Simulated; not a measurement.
## Relaxing rhodium (omega (AlB2-type))

Method: DFT, LDA (PW92), plane waves (420 eV) with PAW, scalar-relativistic. (PAW data from PBE, frozen cores regenerated.)

k-point mesh 9×9×12, Fermi-Dirac smearing 0.1 eV, no spin polarisation. Cell and atoms relax.

Starting structure:

```cif
data_structure
_symmetry_space_group_name_H-M 'P 1'
_symmetry_Int_Tables_number 1
_cell_length_a 4.2674
_cell_length_b 4.2674
_cell_length_c 2.6159
_cell_angle_alpha 90.000
_cell_angle_beta 90.000
_cell_angle_gamma 120.000
_cell_volume 41.25
loop_
_atom_site_label
_atom_site_type_symbol
_atom_site_fract_x
_atom_site_fract_y
_atom_site_fract_z
_atom_site_occupancy
Rh1 Rh 0.00000 0.00000 0.00000 1
Rh2 Rh 0.33333 0.66667 0.50000 1
Rh3 Rh 0.66667 0.33333 0.50000 1
```

**Question.** The pressure at the start is -3.2 GPa. By how much does the volume change?

**Answer.** From 13.75 to 13.60 Å³ per atom, -1.1 %. The final cell has a = 4.251 Å, c = 2.606 Å (c/a = 0.613).

**Question.** How much energy does the relaxation gain?

**Answer.** 1.6 meV per atom.

Path of the relaxation (the plane waves are chosen anew near the end, which can shift the energy a little):

```json
{"step": "0", "E − E(final) (meV/atom)": "1.58", "V (Å³/atom)": "13.752", "P (GPa)": "-3.23", "max force (eV/Å)": "0.000"}
{"step": "1", "E − E(final) (meV/atom)": "1.05", "V (Å³/atom)": "13.464", "P (GPa)": "2.97", "max force (eV/Å)": "0.000"}
{"step": "2", "E − E(final) (meV/atom)": "-0.09", "V (Å³/atom)": "13.600", "P (GPa)": "-0.07", "max force (eV/Å)": "0.000"}
{"step": "3", "E − E(final) (meV/atom)": "-0.09", "V (Å³/atom)": "13.598", "P (GPa)": "0.00", "max force (eV/Å)": "0.000"}
{"step": "4", "E − E(final) (meV/atom)": "0.00", "V (Å³/atom)": "13.598", "P (GPa)": "-0.01", "max force (eV/Å)": "0.000"}
```

Time and hardware: the run behind this (3 atoms in its input) took 16 s of wall time on 2 threads of AMD EPYC 7R43 (Zen 3). The host was shared, and the program was a development build.
